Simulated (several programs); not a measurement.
Many methods on one cell: BeCdO2 (ordering on zincblende)

BeCdO2 as one 4-atom ordering (R3m) on the zincblende lattice, relaxed with r2SCAN in the unnamed code, was computed with several methods. Space group R3m (No. 160), trigonal; conventional cell a = 3.049 Å, c = 16.336 Å, 10.96 Å³ an atom. Be has 4 O at 1.55–1.84 Å; Cd has 4 O at 2.14 Å; O has 3 Be at 1.84 Å and 1 Cd at 2.14 Å; O has 1 Be at 1.55 Å and 3 Cd at 2.14 Å. (Calculated; spin-unpolarised; the phase may be known or hypothetical.)

```xyz
4
Lattice="1.5243 0.8801 5.4454 -1.5243 0.8801 5.4454 0.0000 -1.7601 5.4454" Properties=species:S:1:pos:R:3 pbc="T T T"
Be    1.5243    0.8801    5.3663
Cd    0.0000    0.0000    8.0475
O     0.0000    0.0000    5.9077
O     0.0000    0.0000   14.7119
```

Gaps and times are for a single point on this cell; volume and bulk modulus come from each method's own relaxation or energy curve at fixed shape, which is too stiff where a cell has free coordinates or axes. Times are rough, from shared hosts (Arm Neoverse N1; Arm Neoverse V1), and each method has its own mesh and cell size. A dagger marks a closed or tiny gap in a crystal that DFT finds insulating: a failure of the method or a wrong SCF state. A double dagger marks a value from a curve with shape and coordinates held. Gaps from k meshes are read at a limited set of points (mesh, symmetry points, PBE's band edges), so each method's own least gap may be somewhat smaller. Minimal bases can be far off for gaps. Times of the plane-wave rungs are withheld (a dash), since they come from other jobs, hosts and meshes; the meshes of hybrids and Hartree-Fock don't converge their gaps to the digits shown. GLLB-SC's gap includes the derivative discontinuity. d marks a direct gap, i an indirect one (no mark: not told apart), a dash a value that wasn't computed or didn't pass its checks.

```json
{"method": "light PBE (260 eV, its own mesh)", "kind": "light plane-wave", "gap (eV)": "0.75 d", "own volume (Å³/atom)": "–", "bulk modulus (GPa)": "–", "atoms computed": "4", "processor time": "2.6 s"}
{"method": "PBE", "kind": "semilocal", "gap (eV)": "0.88 d", "own volume (Å³/atom)": "11.30", "bulk modulus (GPa)": "139‡", "atoms computed": "4", "processor time": "–"}
{"method": "PBE/single zeta (GPAW)", "kind": "small basis", "gap (eV)": "0.00†", "own volume (Å³/atom)": "–", "bulk modulus (GPa)": "–", "atoms computed": "4", "processor time": "–"}
{"method": "r2SCAN", "kind": "semilocal", "gap (eV)": "1.26 d", "own volume (Å³/atom)": "10.96", "bulk modulus (GPa)": "156‡", "atoms computed": "4", "processor time": "–"}
{"method": "PBE/SZV (CP2K)", "kind": "small basis", "gap (eV)": "0.55 d", "own volume (Å³/atom)": "–", "bulk modulus (GPa)": "–", "atoms computed": "4", "processor time": "–"}
{"method": "PBE+SOC", "kind": "semilocal", "gap (eV)": "0.88 d", "own volume (Å³/atom)": "–", "bulk modulus (GPa)": "–", "atoms computed": "4", "processor time": "–"}
{"method": "PBE/DZVP (CP2K)", "kind": "small basis", "gap (eV)": "0.83 d", "own volume (Å³/atom)": "–", "bulk modulus (GPa)": "–", "atoms computed": "4", "processor time": "–"}
{"method": "GLLB-SC (GPAW)", "kind": "model potential", "gap (eV)": "2.07", "own volume (Å³/atom)": "–", "bulk modulus (GPa)": "–", "atoms computed": "4", "processor time": "–"}
{"method": "HSE06", "kind": "hybrid", "gap (eV)": "2.25 d", "own volume (Å³/atom)": "–", "bulk modulus (GPa)": "–", "atoms computed": "4", "processor time": "–"}
{"method": "PBE0", "kind": "hybrid", "gap (eV)": "2.96 d", "own volume (Å³/atom)": "–", "bulk modulus (GPa)": "–", "atoms computed": "4", "processor time": "–"}
```

Against HSE06 (2.25 eV) and with closed or daggered gaps left aside, the nearest gap at the points sampled is that of GLLB-SC (GPAW) (-0.17 eV) and the farthest that of PBE/SZV (CP2K) (-1.69 eV). HSE06 is only a yardstick of convenience, and nearness to it can be luck.

Only the rows marked +SOC include spin-orbit coupling.
